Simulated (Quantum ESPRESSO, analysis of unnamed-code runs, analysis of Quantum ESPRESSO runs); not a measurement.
# Charge-transition level of N on an O site in ZnO (PBE) (Quantum ESPRESSO), part 2 of 4

Aim: the charge-transition level of the N on an O site in ZnO, to be set beside the measurement. Set-up: PBE, SSSP 1.3 efficiency PBE, 32-site cell, PBE lattice, k: the single point 1/4 1/4 1/4 then 2x2x2 shifted, started with the impurity moved along one bond, dielectric constants 3.7 and 8.5 (handbook). The model is a cell of 32 host atoms with 1 O taken out and 1 N put in. The level is the Fermi energy at which two charge states have equal formation energy, after a correction for the images of the charge. Other potentials or another program check that the number doesn't hang on one set of files.

Quantum ESPRESSO 7.5; PBE, SSSP 1.3 efficiency PBE, 32-site cell, PBE lattice, k: the single point 1/4 1/4 1/4 then 2x2x2 shifted, started with the impurity moved along one bond, dielectric constants 3.7 and 8.5 (handbook).

So far: The structure; Relaxation, charge 0.

**3. Single point, charge 0**

The relaxed structure is kept, and the final numbers are taken at the final level and k-points.

This step: Quantum ESPRESSO plane-wave DFT, PBE, SSSP 1.3 efficiency PBE potentials; single point of a defect supercell.

Contents of pw.in:

```
&CONTROL
  calculation = 'scf'
  prefix = 'pwscf'
  outdir = './tmp'
  pseudo_dir = './pseudo'
  tprnfor = .true.
  disk_io = 'low'
/
&SYSTEM
  ibrav = 0
  nat = 32
  ntyp = 3
  ecutwfc = 60
  ecutrho = 480
  nbnd = 212
  occupations = 'smearing'
  smearing = 'fd'
  degauss = 0.00073499
  nspin = 2
  starting_magnetization(1) = 0.025
  starting_magnetization(2) = 0.0833
  starting_magnetization(3) = 0.1
  tot_magnetization = 1
  nosym = .true.
/
&ELECTRONS
  conv_thr = 3d-08
  electron_maxstep = 100
  mixing_beta = 0.3
/
ATOMIC_SPECIES
Zn    65.3800 Zn_pbe_v1.uspp.F.UPF
O     15.9990 O.pbe-n-kjpaw_psl.0.1.UPF
N     14.0070 N.pbe-n-radius_5.UPF
CELL_PARAMETERS angstrom
   6.5647396443    0.0000000000    0.0000000000
  -3.2823698221    5.6852313552    0.0000000000
   0.0000000000    0.0000000000   10.5792497629
ATOMIC_POSITIONS crystal
Zn     0.1685494905    0.3324232659    0.2493746833
Zn     0.3353863957    0.1652513712   -0.0004018799
O      0.3373674893    0.1665031354    0.1902372908
O      0.1672664628    0.3334597721    0.4400881865
[... 1 atom line left out ...]
Zn     0.3433395679    0.1712068193    0.5004060747
[... 5 atom lines left out ...]
O      0.1636736719    0.8360588627    0.4420945754
[... 4 atom lines left out ...]
Zn     0.6717005779    0.3254710439    0.2534465064
[... 2 atom lines left out ...]
N      0.6658723823    0.3337120936    0.4402000074
Zn     0.6602119319    0.3373987350    0.7488216594
Zn     0.8357445499    0.1645249489    0.4967654987
O      0.8278821956    0.1696256075    0.6871541559
[... 3 atom lines left out ...]
O      0.8306466388    0.6599020239    0.1904434975
O      0.6664750345    0.8325655023    0.4401567649
[... 1 atom line left out ...]
Zn     0.8290949029    0.6561061426    0.5009886215
[... 1 atom line left out ...]
O      0.6663347965    0.8309279418    0.9394816112
K_POINTS automatic
2 2 2 1 1 1
```

Contents of pp_potential.in:

```
&INPUTPP
  prefix = 'pwscf'
  outdir = './tmp'
  filplot = 'potential.dat'
  plot_num = 11
/
&PLOT
  nfile = 1
  filepp(1) = 'potential.dat'
  iflag = 3
  output_format = 6
  fileout = 'potential.cube'
/
```

Launch:

```
$ OMP_NUM_THREADS=1 mpirun -n 4 pw.x -nk 2 -in pw.in > pw.out
$ OMP_NUM_THREADS=1 mpirun -n 4 pp.x -in pp_potential.in > pp_potential.out
```

Output:

```text
[banner, memory and clock lines left out]
          URL

     file O.pbe-n-kjpaw_psl.0.1.UPF: wavefunction(s)  2P renormalized

     bravais-lattice index     =            0
     lattice parameter (alat)  =      12.4056  a.u.
     unit-cell volume          =    2664.5086 (a.u.)^3
     number of atoms/cell      =           32
     number of atomic types    =            3
     number of electrons       =       415.00 (up: 208.00, down: 207.00)
     number of Kohn-Sham states=          212
     kinetic-energy cutoff     =      60.0000  Ry
     charge density cutoff     =     480.0000  Ry
     scf convergence threshold =      3.0E-08
     mixing beta               =       0.3000
     number of iterations used =            8  plain     mixing
     Exchange-correlation= PBE
                           (   1   4   3   4   0   0   0)

     celldm(1)=  12.405560  celldm(2)=   0.000000  celldm(3)=   0.000000
     celldm(4)=   0.000000  celldm(5)=   0.000000  celldm(6)=   0.000000

     crystal axes: (cart. coord. in units of alat)
               a(1) = (   1.000000   0.000000   0.000000 )
               a(2) = (  -0.500000   0.866025   0.000000 )
               a(3) = (   0.000000   0.000000   1.611526 )

     reciprocal axes: (cart. coord. in units 2 pi/alat)
               b(1) = (  1.000000  0.577350 -0.000000 )
               b(2) = (  0.000000  1.154701  0.000000 )
               b(3) = (  0.000000 -0.000000  0.620530 )

     PseudoPot. # 1 for Zn read from file:
     Zn_pbe_v1.uspp.F.UPF
     Pseudo is Ultrasoft, Zval = 20.0
     Generated by new atomic code, or converted to UPF format
     Using radial grid of  943 points,  6 beta functions with:
                l(1) =   0
                l(2) =   0
                l(3) =   1
                l(4) =   1
                l(5) =   2
                l(6) =   2
     Q(r) pseudized with  8 coefficients,  rinner =    1.100   1.100   1.100
                                                       1.100   1.100

     PseudoPot. # 2 for O  read from file:
     O.pbe-n-kjpaw_psl.0.1.UPF
     Pseudo is Projector augmented-wave + core cor, Zval =  6.0
     Generated using "atomic" code by A. Dal Corso  v.5.0.99 svn rev. 10869
     Shape of augmentation charge: BESSEL
     Using radial grid of 1095 points,  4 beta functions with:
                l(1) =   0
                l(2) =   0
                l(3) =   1
                l(4) =   1
     Q(r) pseudized with 0 coefficients

     PseudoPot. # 3 for N  read from file:
     N.pbe-n-radius_5.UPF
     Pseudo is Ultrasoft + core correction, Zval =  5.0
     Generated using "atomic" code by A. Dal Corso  v.5.1
     Using radial grid of 1085 points,  4 beta functions with:
                l(1) =   0
                l(2) =   0
                l(3) =   1
                l(4) =   1
     Q(r) pseudized with 0 coefficients

     atomic species   valence    mass     pseudopotential
     Zn               20.00    65.38000     Zn( 1.00)
     O                 6.00    15.99900     O ( 1.00)
     N                 5.00    14.00700     N ( 1.00)

     Starting magnetic structure
     atomic species   magnetization
     Zn              0.025
     O               0.083
     N               0.100

     No symmetry found

   Cartesian axes

     site n.     atom                  positions (alat units)
         1        Zn     tau(   1) = (   0.0023379   0.2878870   0.4018738  )
         2        Zn     tau(   2) = (   0.2527607   0.1431119  -0.0006476  )
         3        O      tau(   3) = (   0.2541159   0.1441959   0.3065724  )
         4        O      tau(   4) = (   0.0005366   0.2887846   0.7092136  )
         5        Zn     tau(   5) = (  -0.0067529   0.2919143   1.2064411  )
         6        Zn     tau(   6) = (   0.2577362   0.1482695   0.8064175  )
         7        O      tau(   7) = (   0.2424414   0.1448389   1.1157417  )
         8        O      tau(   8) = (   0.0015401   0.2884344   1.5137098  )
         9        Zn     tau(   9) = (  -0.2530602   0.7222532   0.4065343  )
        10        Zn     tau(  10) = (   0.0016642   0.5757415   0.0010412  )
        11        O      tau(  11) = (  -0.0007970   0.5767432   0.3081155  )
        12        O      tau(  12) = (  -0.2543558   0.7240482   0.7124470  )
        13        Zn     tau(  13) = (  -0.2553539   0.7237526   1.2096089  )
        14        Zn     tau(  14) = (  -0.0031891   0.5790752   0.8025112  )
        15        O      tau(  15) = (  -0.0052909   0.5794416   1.1107650  )
        16        O      tau(  16) = (  -0.2493180   0.7202159   1.5173183  )
        17        Zn     tau(  17) = (   0.5089651   0.2818662   0.4084357  )
        18        Zn     tau(  18) = (   0.7533933   0.1419656  -0.0035862  )
        19        O      tau(  19) = (   0.7561743   0.1396820   0.3016890  )
        20        N      tau(  20) = (   0.4990163   0.2890032   0.7093938  )
        21        Zn     tau(  21) = (   0.4915126   0.2921959   1.2067457  )
        22        Zn     tau(  22) = (   0.7534821   0.1424828   0.8005506  )
        23        O      tau(  23) = (   0.7430694   0.1469001   1.1073669  )
        24        O      tau(  24) = (   0.5018227   0.2867759   1.5138106  )
        25        Zn     tau(  25) = (   0.2506876   0.7187349   0.4021544  )
[...]
atom   1 (R=0.122)  charge= 17.3326  magn=  0.0028
     atom   2 (R=0.122)  charge= 17.3328  magn=  0.0031
     atom   3 (R=0.124)  charge=  5.4069  magn=  0.0317
     atom   4 (R=0.124)  charge=  5.4107  magn=  0.0373
     atom   5 (R=0.122)  charge= 17.3338  magn=  0.0036
     atom   6 (R=0.122)  charge= 17.3238  magn=  0.0466
     atom   7 (R=0.124)  charge=  5.4189  magn=  0.0164
     atom   8 (R=0.124)  charge=  5.4153  magn=  0.0061
     atom   9 (R=0.122)  charge= 17.3311  magn=  0.0035
     atom  10 (R=0.122)  charge= 17.3337  magn=  0.0011
[...]
atom  28 (R=0.124)  charge=  5.4090  magn=  0.0388
     atom  29 (R=0.122)  charge= 17.3339  magn=  0.0036
     atom  30 (R=0.122)  charge= 17.3236  magn=  0.0465
     atom  31 (R=0.124)  charge=  5.4197  magn=  0.0157
     atom  32 (R=0.124)  charge=  5.4146  magn=  0.0063

     End of self-consistent calculation

 ------ SPIN UP ------------

          k = 0.2500 0.4330 0.1551 ( 20915 PWs)   bands (ev):

  -115.4923-115.4913-115.3668-115.3104-115.2734-115.2499-115.1947-115.1929
  -115.1881-115.1802-115.1781-115.1758-115.1752-115.1706-115.1605-115.1305
   -69.7066 -69.7056 -69.6675 -69.6660 -69.6478 -69.6471 -69.5908 -69.5333
   -69.5290 -69.5153 -69.5021 -69.4694 -69.4677 -69.4664 -69.4651 -69.4503
   -69.4422 -69.4397 -69.3950 -69.3924 -69.3911 -69.3903 -69.3879 -69.3854
   -69.3836 -69.3802 -69.3800 -69.3770 -69.3764 -69.3749 -69.3748 -69.3737
   -69.3725 -69.3718 -69.3708 -69.3707 -69.3705 -69.3687 -69.3663 -69.3656
   -69.3643 -69.3606 -69.3587 -69.3537 -69.3527 -69.3316 -69.3264 -69.3201
    -9.3745  -9.2354  -9.1187  -9.0978  -9.0479  -9.0061  -8.9459  -8.9104
    -8.8592  -8.8365  -8.8056  -8.7864  -8.7767  -8.7521  -8.7376  -4.9426
     2.3325   2.3605   2.3810   2.4159   2.4355   2.4437   2.4792   2.4870
     2.4923   2.5856   2.6363   2.6590   2.6740   2.6935   2.7033   2.7554
[...]
11.2754  12.1594  12.5980  12.6773

          k = 0.2500 0.4330-0.1551 ( 20915 PWs)   bands (ev):

  -115.4923-115.4913-115.3668-115.3104-115.2734-115.2499-115.1947-115.1929
  -115.1881-115.1802-115.1781-115.1758-115.1752-115.1706-115.1605-115.1305
[...]
11.2750  12.1600  12.5977  12.6783

          k = 0.2500-0.1443 0.1551 ( 20905 PWs)   bands (ev):

  -115.4923-115.4913-115.3668-115.3104-115.2734-115.2499-115.1947-115.1929
  -115.1881-115.1802-115.1781-115.1758-115.1752-115.1706-115.1605-115.1305
[...]
10.2924  11.4624  12.8167  12.9743

          k = 0.2500-0.1443-0.1551 ( 20905 PWs)   bands (ev):

  -115.4923-115.4913-115.3668-115.3104-115.2734-115.2499-115.1947-115.1929
  -115.1881-115.1802-115.1781-115.1758-115.1752-115.1706-115.1605-115.1305
[...]
10.3041  11.4461  12.8329  12.9652

 ------ SPIN DOWN ----------

          k = 0.2500 0.4330 0.1551 ( 20915 PWs)   bands (ev):

  -115.4180-115.4167-115.3021-115.2640-115.2545-115.2435-115.1900-115.1869
  -115.1821-115.1752-115.1730-115.1706-115.1702-115.1651-115.1586-115.1286
[...]
11.3176  12.2029  12.6225  12.7078

          k = 0.2500 0.4330-0.1551 ( 20915 PWs)   bands (ev):

  -115.4180-115.4167-115.3021-115.2640-115.2545-115.2435-115.1900-115.1869
  -115.1821-115.1752-115.1730-115.1706-115.1702-115.1651-115.1586-115.1286
[...]
11.3179  12.2025  12.6220  12.7085

          k = 0.2500-0.1443 0.1551 ( 20905 PWs)   bands (ev):

  -115.4180-115.4167-115.3021-115.2640-115.2545-115.2435-115.1900-115.1869
  -115.1821-115.1752-115.1730-115.1706-115.1702-115.1651-115.1586-115.1286
[...]
10.3405  11.4888  12.8503  12.9894

          k = 0.2500-0.1443-0.1551 ( 20905 PWs)   bands (ev):

  -115.4180-115.4167-115.3021-115.2640-115.2545-115.2435-115.1900-115.1869
  -115.1821-115.1752-115.1730-115.1706-115.1702-115.1651-115.1586-115.1286
[...]
4.8398   4.9507   4.9603   5.0889   5.1411   5.4640   5.6035   5.6764
     5.8222   6.0084   6.0229   6.1584   6.1951   6.4289   6.5052   6.5196
     6.6085   6.6901   6.7394   6.8124   6.8390   7.0034   7.0154   7.0833
     7.1733   7.1810   7.1989   7.2178   7.2458   7.2739   7.3228   7.3881
     7.5311   7.5497   7.7105   7.7208   7.9945   8.0751   8.4190   8.5564
    10.3301  11.4934  12.8517  12.9862

     the spin up/dw Fermi energies are     9.0681    8.4135 ev

!    total energy              =   -8030.92297655 Ry
     estimated scf accuracy    <       0.00000002 Ry
     smearing contrib. (-TS)   =      -0.00035013 Ry
     internal energy E=F+TS    =   -8030.92262642 Ry

     The total energy is F=E-TS. E is the sum of the following terms:
     one-electron contribution =   -6519.70378002 Ry
     hartree contribution      =    3426.23815640 Ry
     xc contribution           =    -793.32399134 Ry
     ewald contribution        =   -4001.38697525 Ry
     one-center paw contrib.   =    -142.74603621 Ry

     total magnetization       =     1.00 Bohr mag/cell
     absolute magnetization    =     1.11 Bohr mag/cell

     convergence has been achieved in  14 iterations

     Forces acting on atoms (cartesian axes, Ry/au):

     atom    1 type  1   force =     0.00198650   -0.00164573    0.00165509
     atom    2 type  1   force =    -0.00262329    0.00092327    0.00280345
     atom    3 type  2   force =    -0.00201915   -0.00355411   -0.00361084
     atom    4 type  2   force =     0.00545216   -0.00025782   -0.00035707
     atom    5 type  1   force =    -0.00161747   -0.00251327    0.00245049
     atom    6 type  1   force =    -0.00826323    0.00598021    0.00459624
     atom    7 type  2   force =     0.00021751    0.00063273   -0.00619005
     atom    8 type  2   force =     0.00191036   -0.00057028   -0.00189560
     atom    9 type  1   force =     0.00098616   -0.00144585   -0.00765032
     atom   10 type  1   force =    -0.00184423    0.00168578    0.00161835
[...]
atom   28 type  2   force =     0.00311958   -0.00508121    0.00018450
     atom   29 type  1   force =     0.00134311    0.00235360    0.00285152
     atom   30 type  1   force =    -0.01038350    0.00408165    0.00372020
     atom   31 type  2   force =    -0.00007169   -0.00019358   -0.00629816
     atom   32 type  2   force =     0.00041704   -0.00157673   -0.00198936

     Total force =     0.040911     Total SCF correction =     0.000658
```

Read from the output:

```yaml
total_moment: 1.000 μB
integral_of_the_absolute_spin_density: 1.106 μB
```

(Part 2 of 4 ends here.)

[Logs are printed without paths, hosts, clocks, repeated set-up lines and the standing remarks that a program may print on its own settings, such as how far it seeks lower states.]

[Hosts, paths, dates, database ids (printed as entryN), source tags and the programs' standing remarks are cut or masked in the printed files.]

[For some hosts the program warned that the k-mesh of the response run may be too coarse for force constants and the static dielectric constant; such warnings are not shown here.]
